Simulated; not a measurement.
**Gradients and hyperfine constants around a point defect in SnO2 with Mn replacing Sn**

Defect: Mn replacing Sn, cell charge -1, 24 atoms; a supercell of SnO2 (rutile type, P4_2/mnm) built from a diffraction structure from the COD, with the ions relaxed around the defect (PBE).

Space group Fmmm (No. 69); a = 6.3730, b = 13.4011, c = 13.4011 Å.

```csv
site,Wyckoff,site symmetry,x,y,z
Mn,4b,mmm,0.5000,0.5000,0.5000
Sn2,4a,mmm,0.0000,0.5000,0.5000
Sn3,8c,2/m..,0.5000,0.2500,0.2500
Sn5,8d,.2/m.,0.2500,0.5000,0.2500
Sn7,8e,..2/m,0.2500,0.7500,0.5000
O9,8i,mm2,0.5000,0.5000,0.3469
O10,8i,mm2,0.0000,0.5000,0.3481
O11,16m,m..,0.5000,0.2538,0.0977
O13,16k,.2.,0.2500,0.3466,0.2500
O15,16o,..m,0.2598,0.5957,0.5000
```

One atom of each set is listed; the run and its k-mesh use a cell of 24 atoms with edges of 7.42, 7.42, 7.42 Å.

All values are calculated (DFT, r2SCAN, plane waves and PAW, scalar-relativistic, collinear spin, 500 eV cutoff, Γ-centred 4×4×4 k-points, Fermi–Dirac smearing 0.01 eV, cell charge -1), not measured. Start moments as typed (μB): 4 on each Mn, none on the rest.

V_zz is the principal component of the electric field gradient with the largest magnitude, η = (V_xx − V_yy)/V_zz and C_Q = eQV_zz/h.

Moments used: Q(55Mn) = 330.0 mb; Q(17O) = -25.58 mb. A dash for C_Q marks nuclei without such a moment.

A_iso = (2μ₀/3) g_e μB g_N μN ρ_s(0)/(2S h), the Fermi-contact part, from the all-electron spin density at the nucleus; none is given for heavy atoms that carry spin.

The last gradient column comes from a run on the pure host: its own cell of 6 atoms at the same lattice, r2SCAN, 7×7×10 k-points, ions relaxed with PBE. Small differences can come from the two k-meshes.

(1) List the sites by distance from the defect with their parameters.

## Answers

(1) The cell carries 4 unpaired electrons (S = 2).

```tsv
site	atoms alike	distance (Å)	to the next image (Å)	V_zz (10²¹ V/m²)	η	C_Q (MHz)	V_zz (η) in the pure host	m (μB)	A_iso (MHz)
Mn	1	0.00	6.37	-13.42	0.31	-107	Sn 5.65 (0.52)	3.36	-115.7 (55Mn)
O15	4	2.00	5.01	-10.53	0.19	6.51	-10.31 (0.12)	-0.01	-4.2 (17O)
O9	2	2.05	5.64	-9.31	0.46	5.76	-10.31 (0.12)	0.05	-24.0 (17O)
Sn2	1	3.19	3.19	8.54	0.11	–	5.65 (0.52)	0.01	-211.7 (119Sn)
O11	4	3.64	4.77	-10.38	0.13	6.42	-10.31 (0.12)	0.00	-1.2 (17O)
Sn5	2	3.71	3.71	-8.92	0.37	–	5.65 (0.52)	0.01	-154.0 (119Sn)
O13	4	4.24	4.24	-10.05	0.01	6.22	-10.31 (0.12)	0.00	-1.7 (17O)
Sn3	2	4.74	4.74	5.97	0.69	–	5.65 (0.52)	0.00	-16.8 (119Sn)
```

The nearest sites are listed, then the nearest (where missing) and the farthest of each element: 8 of 10 sites, with |V_zz| up to 9.57 on the others.

Against the pure host, among the host's own atoms, the gradient tensor moves most on Sn5 at 3.71 Å, by 6.75 along its most changed direction (V_zz from 5.65 to -8.92, now along another axis); on Sn3, the farthest listed (4.74 Å), it moves by 1.09. On Sn5 the largest value lies along another axis than in the host, so the two V_zz can't be compared directly.

The impurity has 6 O at 2.00–2.05 Å.

The defect repeats with the cell of 24 atoms, so it feels its images. Sn2, Sn5, O13 and Sn3 lie about as near to a second image as to the first, so V_zz and η there (zeros too) aren't those beside a lone defect. The gap on the mesh is only 0.10 eV, so the electronic state itself may be unsound. A uniform background compensates the cell's charge. The program didn't check the stability of this electronic state in full, so a lower one may lie near. Without spin–orbit coupling (the program notes it for Sn) the gradients can shift by some per cent, and by up to a factor of two as the program warns. At these positions the forces reach 1.0 eV/Å with r2SCAN. Semilocal functionals spread defect spins too far and underestimate core polarisation. Measured constants also hold orbital terms, which on transition-metal ions can be as large as the contact part and opposite in sign. On Mn A_iso is a small difference of large parts, and can be wrong severalfold and even in sign.

Of two timed runs behind this (inputs of 6 to 24 atoms), the shorter took 49 s of wall time and the longer 1.7 min, on 1 to 4 threads of Arm Neoverse N1 or Intel Xeon Platinum 8581C (Emerald Rapids). Launch command of the longer: `dft run input.yaml --threads 4 --pin off --max-ram 10240MiB --backend cpu --events-out ev --progress --plain --runs-dir out`. The machines were shared, and the program was a development build.
